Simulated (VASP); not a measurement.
Write the native input for VASP 6.6.1 that does the following.

```yaml
Task: band structure
Functional: PBE
Potentials_or_basis: VASP PAW PBE potentials, release 64 (Ba_sv, O)
Cutoff: 520 eV
k_mesh: 6 × 6 × 5
Occupations: gaussian, width 0.02 eV
Spin: no spin polarisation
Further_INCAR_settings: ALGO = Normal; EDIFF = 1e-06; NBANDS = 24
```

BaO:

```
CELL_PARAMETERS angstrom
3.94621 0.00000 0.00000
0.00000 3.94621 0.00000
0.00000 0.00000 5.63549
ATOMIC_POSITIONS crystal
Ba 0.00000 0.00000 0.00000
Ba 0.50000 0.50000 0.50000
O 0.50000 0.50000 0.00000
O 0.00000 0.00000 0.50000
```

The cell was built by a generator and isn't the measured one.

One way to write it, as run:

POSCAR

```
BaO                                     
1.0
    3.9462098006      0.0000000000      0.0000000000
    0.0000000000      3.9462098006      0.0000000000
    0.0000000000      0.0000000000      5.6354869994
  Ba              O             
     2     2
Direct
     0.0000000000000000    0.0000000000000000    0.0000000000000000
     0.5000000000000000    0.5000000000000000    0.5000000000000000
     0.5000000000000000    0.5000000000000000    0.0000000000000000
     0.0000000000000000    0.0000000000000000    0.5000000000000000
```

INCAR.step1

```
PREC = Accurate
ENCUT = 520
EDIFF = 1E-6
ISMEAR = 0
SIGMA = 0.02
LREAL = False
LASPH = True
NELM = 60
ALGO = Normal
ISIF = 2
LWAVE = False
LCHARG = True
GGA = PE
NBANDS = 24
```

KPOINTS.step1

```
Automatic mesh
0
Gamma
  6 6 5
```

INCAR.step2

```
PREC = Accurate
ENCUT = 520
EDIFF = 1E-6
ISMEAR = 0
SIGMA = 0.05
LREAL = False
LASPH = True
NELM = 60
ALGO = Normal
ISIF = 2
LWAVE = False
LCHARG = False
GGA = PE
NBANDS = 24
ICHARG = 11
```

KPOINTS.step2

```
path GXMGZRAZ,XR,MA
15
line-mode
reciprocal
 0.0000000000  0.0000000000  0.0000000000  G
 0.0000000000  0.5000000000  0.0000000000  X

 0.0000000000  0.5000000000  0.0000000000  X
 0.5000000000  0.5000000000  0.0000000000  M

 0.5000000000  0.5000000000  0.0000000000  M
 0.0000000000  0.0000000000  0.0000000000  G

 0.0000000000  0.0000000000  0.0000000000  G
 0.0000000000  0.0000000000  0.5000000000  Z

 0.0000000000  0.0000000000  0.5000000000  Z
 0.0000000000  0.5000000000  0.5000000000  R

 0.0000000000  0.5000000000  0.5000000000  R
 0.5000000000  0.5000000000  0.5000000000  A

 0.5000000000  0.5000000000  0.5000000000  A
 0.0000000000  0.0000000000  0.5000000000  Z

 0.0000000000  0.5000000000  0.0000000000  X
 0.0000000000  0.5000000000  0.5000000000  R

 0.5000000000  0.5000000000  0.0000000000  M
 0.5000000000  0.5000000000  0.5000000000  A
```

Potentials or basis: VASP PAW PBE potentials, release 64 (Ba_sv, O).

Launch:

```bash
$ cat potpaw_PBE.64/Ba_sv/POTCAR potpaw_PBE.64/O/POTCAR > POTCAR
$ cp INCAR.step1 INCAR
$ cp KPOINTS.step1 KPOINTS
$ mpirun -np 1 vasp_std > vasp.out
$ cp INCAR.step2 INCAR
$ cp KPOINTS.step2 KPOINTS
$ mpirun -np 1 vasp_std > vasp.out
```

Results of the run:

* Band gap on the k mesh: 2.05 eV
* Band gap along the path: 2.05 eV

Caveat: the log is that of the step along the path at fixed density, whose energy, stress, charges and moments have no meaning; spin-orbit coupling is left out, which moves the levels of the heavy elements.

Wall time 2.7 min on 1 thread of Intel(R) Xeon(R) Platinum 8488C (Sapphire Rapids) (shared host), peak memory 0.35 GiB.
